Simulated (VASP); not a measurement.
Here is a VASP 6.6.1 calculation.

Contents of POSCAR:

```
CdTe
1.0
    0.0000000000      3.2471758892      3.2471758892
    3.2471758892      0.0000000000      3.2471758892
    3.2471758892      3.2471758892      0.0000000000
Te Cd
1 1
Direct
    0.7500000000      0.7500000000      0.7500000000
    0.0000000000      0.0000000000      0.0000000000
```

Contents of INCAR.step1:

```
SYSTEM = CdTe
PREC = Accurate
ENCUT = 520
EDIFF = 1E-5
ISMEAR = -1
SIGMA = 0.05
LREAL = .FALSE.
LASPH = .TRUE.
NELM = 100
ALGO = Normal
ISIF = 2
LWAVE = .TRUE.
LCHARG = .FALSE.
NBANDS = 16
GGA = PE
```

Contents of INCAR.step2:

```
SYSTEM = CdTe
PREC = Accurate
ENCUT = 520
EDIFF = 1E-7
ISMEAR = -1
SIGMA = 0.05
LREAL = .FALSE.
LASPH = .TRUE.
NELM = 100
ALGO = Normal
ISIF = 2
LWAVE = .FALSE.
LCHARG = .FALSE.
METAGGA = R2SCAN
LHFCALC = .TRUE.
AEXX = 0.25
LMIXTAU = .TRUE.
PRECFOCK = Normal
NBANDS = 16
ISTART = 1
```

Contents of KPOINTS:

```
Automatic mesh
0
G
  4 4 4
  0 0 0
```

Potentials or basis: VASP PAW PBE potentials, release 64 (Te, Cd).

Run with:

```console
$ cat potpaw_PBE.64/Te/POTCAR potpaw_PBE.64/Cd/POTCAR > POTCAR
$ cp INCAR.step1 INCAR
$ mpirun -np 1 vasp_std > vasp.out
$ cp INCAR.step2 INCAR
$ mpirun -np 1 vasp_std > vasp.out
```

Question: What does it give for the band gap on the k mesh?

Answer: 2.53 eV.

Question: What does it give for the pressure?

Answer: 0.8 GPa.

Caveat: the PAW data sets were made with another functional, which shifts forces and pressure a little; spin-orbit coupling is left out, which moves the levels of the heavy elements.

**What was measured.**

A printed reference work, data compilation reports, for a bulk crystal of CdTe at 0 K: band gap 1.607 eV.

Against the measured gap of CdTe, 1.607 eV (0 K; a printed reference work, data compilation), the calculated 2.53 eV is off by +0.93 eV. Spin-orbit coupling on Cd, Te is left out. The value is that of r2SCAN0, without temperature or zero-point motion.

Cost: the r2SCAN0 single point behind this (2 atoms in its input) needed 12 min of wall time on one MPI rank of Intel Xeon Platinum 8259CL (Skylake/Cascade Lake). The host was shared with other jobs, which can slow a run.
